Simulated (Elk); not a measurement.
# A metal with nuclear charge 31.77 (Ga–Ge)

Fractional nuclear charges stand for the mean of neighbouring elements (the virtual-crystal approximation); no such atom exists.

Elk 11.2.3 (with local patches), all-electron APW+lo, PBE, scalar-relativistic bands, R·Kmax = 7.5, lmax = 8, energies extrapolated to zero smearing, Fermi–Dirac smearing of 0.082 eV, spheres of 2.56 bohr, meshes bcc 16×16×16, fcc 16×16×16, hcp 15×15×8; all structures at 17.86 Å³/atom, hcp at c/a = 1.62. For eight real non-magnetic metals such differences agreed with a second LAPW code within 2 meV/atom on the same meshes, but the meshes themselves leave up to 10 meV/atom. N(EF) comes from the interpolated density of states. The volume was set, not relaxed.

| structure | E − E(bcc, no spin) (meV/atom) | N(EF), interpolated DOS (states/eV/atom) |
| --- | --- | --- |
| bcc | 0.0 | ? |
| fcc | -12.1 | 0.42 |
| hcp | 0.5 | ? |

Q: Give the missing entry: row "hcp", column "N(EF), interpolated DOS (states/eV/atom)".

A: 0.46.

Q: What belongs in the row "bcc", column "N(EF), interpolated DOS (states/eV/atom)"?

A: 0.48.

Time and hardware: 3 timed runs behind this needed 11 to 26 s of wall time each, on one thread of Arm Neoverse V2. Launch command: `OMP_NUM_THREADS=1 elk`. The hosts were shared with other jobs.
